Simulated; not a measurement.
# Relaxing MgPd

All numbers below come from an electronic-structure code, DFT PBE, scalar-relativistic, plane waves, PAW. Cutoff 420 eV, Γ-centred k mesh, Gaussian smearing, no spin polarisation in the final step.

The start puts MgPd on the CoSn structure type (P6/mmm, No. 191), with Mg in place of Co, Pd in place of Sn, at a guessed volume.

```
Mg Pd
1.0
     5.09043    0.00000    0.00000
    -2.54521    4.40844    0.00000
     0.00000    0.00000    4.10705
Mg Pd
3 3
Direct
  0.50000 0.00000 0.00000
  0.50000 0.50000 0.00000
  0.00000 0.50000 0.00000
  0.00000 0.00000 0.00000
  0.33333 0.66667 0.50000
  0.66667 0.33333 0.50000
```

Cell and atoms relax at zero pressure; the relaxation can't lower the symmetry of the start. After a coarse first stage the cell is made exact in the group found at 0.06 Å.

The zero of energy is the elements' standard structures at the same level; no fitted shifts are applied.

Question: Which crystal results?

Answer: It keeps P6/mmm (No. 191). The result has the CoSn (Mg on Co sites) structure. Conventional cell: a = 5.792 Å, c = 4.093 Å. Around Mg lie 4 Pd at 2.64 Å, 2 Pd at 2.90 Å and 4 Mg at 2.90 Å; Pd on Wyckoff site a (1 atom of the primitive cell) is coordinated by 6 Mg at 2.90 Å; Pd on Wyckoff site d (2 atoms of the primitive cell) has 6 Mg at 2.64 Å.

```xyz
6
Lattice="5.7924 0.0000 0.0000 -2.8962 5.0164 0.0000 0.0000 0.0000 4.0927" Properties=species:S:1:pos:R:3 pbc="T T T"
Mg    2.8962    0.0000    0.0000
Mg    1.4481    2.5082    0.0000
Mg   -1.4481    2.5082    0.0000
Pd    0.0000    0.0000    0.0000
Pd    0.0000    3.3442    2.0463
Pd    2.8962    1.6721    2.0463
```

Question: What are its volume, energy, density and gap?

Answer: The volume per atom is 19.82 Å³. The density is 5.48 g/cm³. The energy over the elements is -0.12 eV/atom and the gap on the 6×6×10 mesh is 0 eV (a metal).

The final run used a 6×6×10 mesh on its 6-atom cell and 0.10 eV smearing. For metals, differences of a few meV/atom aren't resolved. A structure relaxed within its symmetry needn't be a true minimum.

Cost: 3 runs of about 1.9 core-minutes in all, on Arm Neoverse V2 (shared hosts).